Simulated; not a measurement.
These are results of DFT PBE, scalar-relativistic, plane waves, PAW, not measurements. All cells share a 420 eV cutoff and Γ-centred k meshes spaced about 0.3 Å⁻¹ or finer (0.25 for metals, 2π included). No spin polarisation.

These are static total energies at zero pressure.

Two relaxed structures of Cd₃N₂:

A.

```cif
data_structure
_symmetry_space_group_name_H-M 'Cmmm'
_symmetry_Int_Tables_number 65
_cell_length_a 7.7698
_cell_length_b 8.0663
_cell_length_c 8.4667
_cell_angle_alpha 90.000
_cell_angle_beta 90.000
_cell_angle_gamma 90.000
_cell_volume 530.64
loop_
_atom_site_label
_atom_site_type_symbol
_atom_site_symmetry_multiplicity
_atom_site_Wyckoff_symbol
_atom_site_fract_x
_atom_site_fract_y
_atom_site_fract_z
_atom_site_occupancy
Cd1 Cd 4 l 0.50000 0.00000 0.16660 1
Cd2 Cd 2 c 0.50000 0.00000 0.50000 1
N1 N 4 j 0.50000 0.43150 0.50000 1
```

B.

```cif
data_structure
_symmetry_space_group_name_H-M 'P6/mmm'
_symmetry_Int_Tables_number 191
_cell_length_a 6.4587
_cell_length_b 6.4587
_cell_length_c 4.0075
_cell_angle_alpha 90.000
_cell_angle_beta 90.000
_cell_angle_gamma 120.000
_cell_volume 144.78
loop_
_atom_site_label
_atom_site_type_symbol
_atom_site_symmetry_multiplicity
_atom_site_Wyckoff_symbol
_atom_site_fract_x
_atom_site_fract_y
_atom_site_fract_z
_atom_site_occupancy
Cd1 Cd 3 f 0.50000 0.00000 0.00000 1
N1 N 2 e 0.00000 0.00000 0.63846 1
```

Problem. Which is lower in energy, and by how much?

Solution. B is lower, by 87 meV/atom. A has space group Cmmm (No. 65), 53.1 Å³/atom and no gap on its mesh; B has space group P6/mmm (No. 191), 29.0 Å³/atom and no gap. Counting N atoms around Cd (those within 1.25 times the shortest such distance or 1.15 times the sum of covalent radii; a plus sign parts nearer from farther groups; the shortest distance is added where it is long for a bond; a slash parts the counts of unlike sites), A has Cd 2+4 from 3.5 Å/6+2 from 4.5 Å and B has Cd 4+4 from 3.5 Å. A and B both hold N–N pairs as short as in free N₂ molecules. Even the lower one lies +0.31 eV/atom against the reference forms of the elements (uncorrected), so neither is stable at this level. Both come from trial cells of a structure search, whose lowest cell (C2/m, 28.1 Å³/atom) lies 24 meV/atom below the lower of the two.

Weakly bound directions are ill-defined at this level, which has no dispersion term (Cmmm, P6/mmm), and this can change margins and order among such cells. Trial moments fell under 0.15 μB along the way in Cmmm and P6/mmm; another start might hold them. B has imaginary phonons (to 41i cm⁻¹ on its k mesh, which matters in a metal), so it may be a saddle point. A kick in its own cell came back all the same. Other cells relaxed within their symmetry can be saddle points. Some types were kept out of the candidates beforehand, so the set may lack a known form.

Wall times, where recorded: PBE single point (4 runs, 5 atoms), 12 to 43 s each on one thread; PBE cell relaxation (3 runs, 5 to 10 atoms), 40 s to 3.8 min each on 1 to 4 threads; PBE phonon run, 2.5 min on 3 threads. They ran on Intel Xeon Platinum 8375C (Ice Lake). Launch command of the longest: `dft run input.yaml --threads 4 --pin off --max-ram 10240MiB --backend cpu --events-out ev --progress --plain --runs-dir out`. The times give a sense of scale, and aren't a controlled comparison. The hosts were shared with other jobs. The program was a development build.
